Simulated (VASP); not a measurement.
SmS:

```xyz
2
Lattice="4.0215 0.0000 0.0000 -2.0107 3.4827 0.0000 0.0000 0.0000 3.9247" Properties=species:S:1:pos:R:3 pbc="T T T"
Sm    0.0000    0.0000    0.0000
S     2.0107    1.1609    1.9624
```

Measurements of this composition are mostly on another form, of space group No. 225.

Base run:

| Property | Result |
| --- | --- |
| Program | VASP 6.6.1 |
| Functional | r2SCAN |
| Potentials or basis | VASP PAW PBE potentials, release 64 (Sm, S) |
| Cutoff | 520 eV |
| k mesh | 6 × 6 × 5 |
| Occupations | gaussian, width 0.05 eV |
| Spin | collinear spin, random start |
| Starting moments | [4.9, 0.0] μB |
| Hubbard terms | Sm f U = 6 eV |

Its results: band gap on the k mesh 0.19 eV, direct; pressure -0.8 GPa; net moment 6.00 μB per cell; site moments Sm +5.66; S -0.07 μB.

Task: The run is repeated on the same cell with these changes: hubbard terms from Sm f U = 6 eV to Sm f U = 3 eV; moments at the start from [4.9, 0.0] to [-3.46, 0.0]. What comes out?

Result: Band gap on the k mesh none (metal or under the smearing width); pressure -4.9 GPa; net moment -6.00 μB per cell; site moments Sm -5.44; S +0.08 μB.

Caveats: the magnetic or orbital state may not be the lowest; the PAW data sets were made with another functional, which shifts forces and pressure a little; spin-orbit coupling is left out, which moves the levels of the heavy elements; an odd mesh through Γ misses points on the zone boundary, where band edges often lie (some runs).

Of two timed runs behind this (r2SCAN+U single point; inputs of 2 atoms), the shorter took 3.1 min of wall time and the longer 4.9 min, on one MPI rank of Intel Xeon 6975P-C (Granite Rapids). Launch command: `mpirun -np 1 vasp_std > vasp.out`. The hosts were shared, so the times are rough.
